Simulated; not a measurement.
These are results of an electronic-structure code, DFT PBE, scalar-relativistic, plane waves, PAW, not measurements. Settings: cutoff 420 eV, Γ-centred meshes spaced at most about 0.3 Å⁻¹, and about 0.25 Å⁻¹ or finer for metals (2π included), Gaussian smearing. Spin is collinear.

All energies are static (0 K, no zero-point motion).

Two forms of YVC₄N₄ were relaxed alike.

1. (parallel moments up to 1.9 μB)

```
CELL_PARAMETERS angstrom
8.00324 0.00000 0.00000
0.00000 8.00324 0.00000
0.00000 0.00000 3.72895
ATOMIC_POSITIONS crystal
Y 0.00000 0.00000 0.00000
V 0.50000 0.50000 0.00000
C 0.21804 0.78196 0.00000
C 0.78196 0.21804 0.00000
C 0.21804 0.21804 0.00000
C 0.78196 0.78196 0.00000
N 0.32165 0.67835 0.00000
N 0.67835 0.32165 0.00000
N 0.32165 0.32165 0.00000
N 0.67835 0.67835 0.00000
```

2. (parallel moments up to 1.7 μB)

```
CELL_PARAMETERS angstrom
6.39745 0.00000 0.00000
0.00000 6.39745 0.00000
0.00000 0.00000 6.39745
ATOMIC_POSITIONS crystal
Y 0.00000 0.00000 0.00000
V 0.50000 0.50000 0.50000
C 0.21560 0.21560 0.21560
C 0.21560 0.78440 0.78440
C 0.78440 0.21560 0.78440
C 0.78440 0.78440 0.21560
N 0.32237 0.32237 0.32237
N 0.32237 0.67763 0.67763
N 0.67763 0.32237 0.67763
N 0.67763 0.67763 0.32237
```

**Question.** Which would you expect to be lower, and how large is the difference?

**Answer.** Cell 2 is lower, by 40 meV/atom. Cell 1 has space group P4/mmm (No. 123), 23.9 Å³/atom and no gap on its mesh; cell 2 has space group P-43m (No. 215), 26.2 Å³/atom and no gap. The lower one is the more open, so pressure narrows the difference. Even the lower one lies +0.17 eV/atom against the reference forms of the elements (uncorrected), so neither is stable at this level. In cell 1, Y is surrounded by 4 C at 2.47 Å; around V lie 4 N at 2.02 Å; around C lie 1 N at 1.17 Å and 1 Y at 2.47 Å; around N lie 1 C at 1.17 Å and 1 V at 2.02 Å. In cell 2, Y has 4 C at 2.39 Å; V has 4 N at 1.97 Å; C is surrounded by 1 N at 1.18 Å and 1 Y at 2.39 Å; N has 1 C at 1.18 Å and 1 V at 1.97 Å. Both come from invented guesses. The lowest form computed isn't among them: it has space group P-43m (No. 215), 24.5 Å³/atom and lies 115 meV/atom below the best shown.

In such compounds of V a zero gap at this level may well be an artefact, since no Hubbard U is applied. The magnetic state reached may not be the lowest. Cells relaxed within their symmetry can be saddle points. Some types were kept out of the candidates beforehand, so the set may lack a known form.
